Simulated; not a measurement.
Two states of EuSnAu

```
Sn Au Eu
1.0
     2.26731    4.00897   -0.01788
    -2.25000    3.99897    0.01786
    -0.06496   -0.00002    8.30068
Sn Au Eu
2 2 2
Direct
  0.33883 0.29415 0.26883
  0.63916 0.69756 0.76665
  0.31413 0.32529 0.74113
  0.70540 0.64492 0.25118
  0.98240 0.06389 0.01821
  0.01321 0.98998 0.49410
```

Method: r2SCAN; PAW, plane waves to 500 eV, 5×5×2 (shifted by 0.5, 0.5, 0 steps) mesh, cold occupations (width 0.0727 eV), atoms fixed.

State A: Eu5 along (-0.01, 0.00, 1.00), Eu6 along (0.01, 0.00, -1.00) (spinors with spin-orbit coupling). State B: Eu5 along (-0.01, 0.00, 1.00), Eu6 along (-0.01, 0.00, 1.00) (spinors with spin-orbit coupling).

Q: Which state is lower, and how do they differ?

A: State A is lower by 1.6 meV an atom at zero smearing. So small a gap isn't resolved on this mesh where a state is a metal.

```tsv
state	free energy (meV/atom)	largest moment in a small sphere (μB)	net moment (μB/cell)	gap on mesh (eV)	pressure (GPa)	largest force (eV/Å)
A	0.0	6.38	0.07	metal	6.9	2.18
B	2.1	6.37	13.71	metal	6.9	2.19
```

Origin: a cell with some sites substituted, so it need not be a known compound. Caveats: the k mesh is coarse if the cell is a metal; atoms or cell far from equilibrium; f shells without a U or exact exchange are poorly placed.

Timing: two timed runs behind this (inputs of 6 atoms) took 5.3 min of wall time each, on 4 threads (processor not recorded). The program was a development build.
